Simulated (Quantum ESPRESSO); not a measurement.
A run of Quantum ESPRESSO 7.5 is set up as follows.

The input pw.in:

```
&CONTROL
  calculation = 'scf'
  prefix = 'pwscf'
  outdir = './tmp'
  pseudo_dir = './pseudo'
  tprnfor = .true.
  tstress = .true.
  disk_io = 'low'
/
&SYSTEM
  ibrav = 0
  nat = 4
  ntyp = 2
  ecutwfc = 60
  ecutrho = 440
  nbnd = 24
  occupations = 'smearing'
  smearing = 'fd'
  degauss = 0.00367493
/
&ELECTRONS
  conv_thr = 8d-10
  electron_maxstep = 120
  mixing_beta = 0.5
/
ATOMIC_SPECIES
Sc    44.9559 Sc_ONCV_PBE-1.0.oncvpsp.upf
Cl    35.4500 cl_pbe_v1.4.uspp.F.UPF
CELL_PARAMETERS angstrom
  -1.8956029600    2.9825689400    3.4772007800
   1.8956029600   -2.9825689400    3.4772007800
   1.8956029600    2.9825689400   -3.4772007800
ATOMIC_POSITIONS crystal
Sc     0.0000000000    0.5000000000    0.5000000000
Cl     0.5000000000    0.5000000000    0.0000000000
Cl     0.2204504100    0.0000000000    0.2204504100
Cl     0.7795495900    0.0000000000    0.7795495900
K_POINTS automatic
8 8 8 0 0 0
```

Contents of pp_density.in:

```
&INPUTPP
  prefix = 'pwscf'
  outdir = './tmp'
  filplot = 'density.dat'
  plot_num = 0
/
&PLOT
  nfile = 1
  filepp(1) = 'density.dat'
  iflag = 3
  output_format = 6
  fileout = 'density.cube'
/
```

The input pp_potential.in:

```
&INPUTPP
  prefix = 'pwscf'
  outdir = './tmp'
  filplot = 'potential.dat'
  plot_num = 11
/
&PLOT
  nfile = 1
  filepp(1) = 'potential.dat'
  iflag = 3
  output_format = 6
  fileout = 'potential.cube'
/
```

Potentials or basis: SSSP 1.3 efficiency PBE.

Command:

```bash
$ OMP_NUM_THREADS=1 pw.x -in pw.in > pw.out
$ OMP_NUM_THREADS=1 pp.x -in pp_density.in > pp_density.out
$ OMP_NUM_THREADS=1 pp.x -in pp_potential.in > pp_potential.out
```

(1) Predict the largest force.

(2) Estimate the pressure.

Results:

(1) 0.480 eV/Å.

(2) 32.2 GPa.

Caveat: the pressure on the cell as given is tens of GPa.

Time and hardware: the PBE single point behind this (4 atoms in its input) took 3.5 min on one thread of Intel Xeon Platinum 8488C (Sapphire Rapids). The host was shared with other jobs, which can slow a run.
